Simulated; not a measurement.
All numbers below come from DFT PBE, scalar-relativistic, plane waves, PAW. Cutoff 420 eV, Γ-centred meshes of about 0.25 Å⁻¹ or finer for metals and 0.3 Å⁻¹ for insulators (2π included), Gaussian smearing. No spin polarisation.

These are static total energies at zero pressure.

Two relaxed structures of Li₂Zr₂O₃:

A.

```cif
data_structure
_symmetry_space_group_name_H-M 'C2/m'
_symmetry_Int_Tables_number 12
_cell_length_a 11.1743
_cell_length_b 3.0450
_cell_length_c 5.1292
_cell_angle_alpha 90.000
_cell_angle_beta 110.658
_cell_angle_gamma 90.000
_cell_volume 163.30
loop_
_atom_site_label
_atom_site_type_symbol
_atom_site_symmetry_multiplicity
_atom_site_Wyckoff_symbol
_atom_site_fract_x
_atom_site_fract_y
_atom_site_fract_z
_atom_site_occupancy
Li1 Li 4 i 0.34367 0.50000 0.15583 1
Zr1 Zr 4 i 0.10795 0.50000 0.30872 1
O1 O 2 a 0.00000 0.00000 0.00000 1
O2 O 4 i 0.24958 0.00000 0.26598 1
```

B.

```cif
data_structure
_symmetry_space_group_name_H-M 'P-3m1'
_symmetry_Int_Tables_number 164
_cell_length_a 3.2892
_cell_length_b 3.2892
_cell_length_c 13.0413
_cell_angle_alpha 90.000
_cell_angle_beta 90.000
_cell_angle_gamma 120.000
_cell_volume 122.19
loop_
_atom_site_label
_atom_site_type_symbol
_atom_site_symmetry_multiplicity
_atom_site_Wyckoff_symbol
_atom_site_fract_x
_atom_site_fract_y
_atom_site_fract_z
_atom_site_occupancy
Li1 Li 2 d 0.66667 0.33333 0.04772 1
Zr1 Zr 2 d 0.33333 0.66667 0.60726 1
O1 O 1 a 0.00000 0.00000 0.00000 1
O2 O 2 d 0.33333 0.66667 0.32696 1
```

Question: Which form is favoured at zero pressure, and by what margin per atom?

Answer: A is lower, by 144 meV/atom. A has space group C2/m (No. 12), 11.7 Å³/atom and no gap on its mesh; B has space group P-3m1 (No. 164), 17.5 Å³/atom and no gap. Counting O atoms around Li and Zr (those within 1.25 times the shortest such distance or 1.15 times the sum of covalent radii, 1.27 where that leaves under three), A has Li 4, Zr 5 and B has Li 3, Zr 3. In A, Li has 4 O at 2.04–2.16 Å, 2 Li at 2.63 Å, 7 Zr at 3.00–3.17 Å and 2 Li at 3.05 Å; Zr has 5 O at 2.20–2.26 Å, 7 Li at 3.00–3.17 Å and 2 Zr at 3.05 Å; O on a site of symmetry 2/m has 2 Li at 2.16 Å and 4 Zr at 2.22 Å; 1 more site not described. In B, Li is surrounded by 3 O at 2.00 Å and 3 Li at 2.27 Å; Zr has 3 O at 2.08 Å; O on a site of symmetry -3m is surrounded by 6 Li at 2.00 Å; 1 more site not described. Both come from trial cells of a structure search.

No dispersion correction is applied, so the spacing and binding between layers, chains or molecules are poorly described (P-3m1), and this can change margins and order among such cells. Trial moments fell under 0.15 μB along the way in C2/m and P-3m1; another start might hold them. With atoms moved at random, A came back. B had no clear such test and can be a saddle point.

Wall-clock times, where recorded: PBE single point (2 runs, 7 atoms), 9.8 to 23 s each on one thread; PBE cell relaxation (2 runs, 7 atoms), 26 s to 2.7 min each on one thread; PBE phonon run, 3.5 min on 3 threads. They ran on Intel Xeon Platinum 8488C (Sapphire Rapids). Launch command of the longest: `dft run input.yaml --threads 3 --pin off --max-ram 7680MiB --backend cpu --events-out ev --progress --plain --runs-dir out`. The times give a sense of scale, and aren't a controlled comparison. The hosts were shared with other jobs. The program was a development build.
